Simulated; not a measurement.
Method: r2SCAN, no spin polarisation; PAW, plane waves to 500 eV, 3×2×5 (shifted by 0.5, 0.5, 0.5 steps) mesh, fermi-dirac occupations (width 0.1 eV), atoms fixed.

Computed maps in the lattice plane spanned by a (left to right, 8.06 Å, 24 points from zero) and b (bottom to top, 9.71 Å, 26 points from zero), 90° apart, at height 0.255 along c. The fields are smooth PAW ones with compensation charges, not the true ones near nuclei.

Valence density. Digits on a logarithmic scale: 0 up to 0.03 e/Å³, each further digit a factor of 1.6, 9 from 1.3 e/Å³ up:
```
322233221122211246888875
211111112455542235677754
210000124678864223455543
321000136899986421234443
553200146996997421123455
876421146899986410023578
998531135789875310024689
098642234566653100024798
898632234444321000024799
987533455543210000013579
664324577764311111112356
332135788876432223221123
000136885787544554431000
000136885787656887642000
000135788886679999853100
000024567765589999963100
000012344444579999963100
111122222222468999753100
123444432111346776531000
135677643111233444321000
257999964211222222222111
369999985311221112344333
469999985311111124566654
458999974200001246788865
445788753100000257888876
433455431000000257887876
```

ELF. Ten even steps from '0' (0.01) to '9' (0.92):
```
310011000023200168987886
100000001588861026888864
000000005899996002565431
110000038998998400111100
665200058973799610000125
998610048986899610001588
799830015899998500014898
279840001367775100016995
689820001011110000016998
999500245421000000002899
986103788875200000000379
541027887888510011000014
000058940288621222100000
000069960288523444310000
000049998898434223431000
000016999985343021442000
000001477742243001543000
000000001100245435552000
001344310000134555541000
024555553000001333200000
134434554100000000001100
234200354100100001477642
234120254100000017999975
324322443100000069999997
422444321000000289963798
411222210000000389942788
```

The cell is BiSCl. Which atoms lie within 0.2 Å of this plane, and where (fractions of a and b)?

Bi at (0.18, 0.13), Bi at (0.66, 0.37), S at (0.34, 0.48), Cl at (0.46, 0.80), Cl at (0.99, 0.68). The whole cell:
```
CELL_PARAMETERS angstrom
8.05699 0.00211 -0.06430
0.00255 9.70997 -0.05065
-0.03215 -0.02094 3.97541
ATOMIC_POSITIONS crystal
Bi 0.18087 0.12827 0.25538
Bi 0.86974 0.83518 0.84734
Bi 0.65653 0.37246 0.26139
Bi 0.34201 0.64313 0.84704
S 0.81763 0.01540 0.32814
S 0.20673 0.96239 0.71006
S 0.33814 0.48054 0.25122
S 0.76013 0.52180 0.72841
Cl 0.46281 0.80344 0.30279
Cl 0.53524 0.15761 0.67512
Cl 0.99245 0.68418 0.27539
Cl 0.01681 0.33872 0.76980
```

Origin: a known structure type with other elements, at an estimated volume, so it need not be a known compound. Caveats: atoms or cell far from equilibrium.

Run time: the run behind this (12 atoms in its input) took 2 min (wall time) on one thread (processor not recorded). The program was a development build.
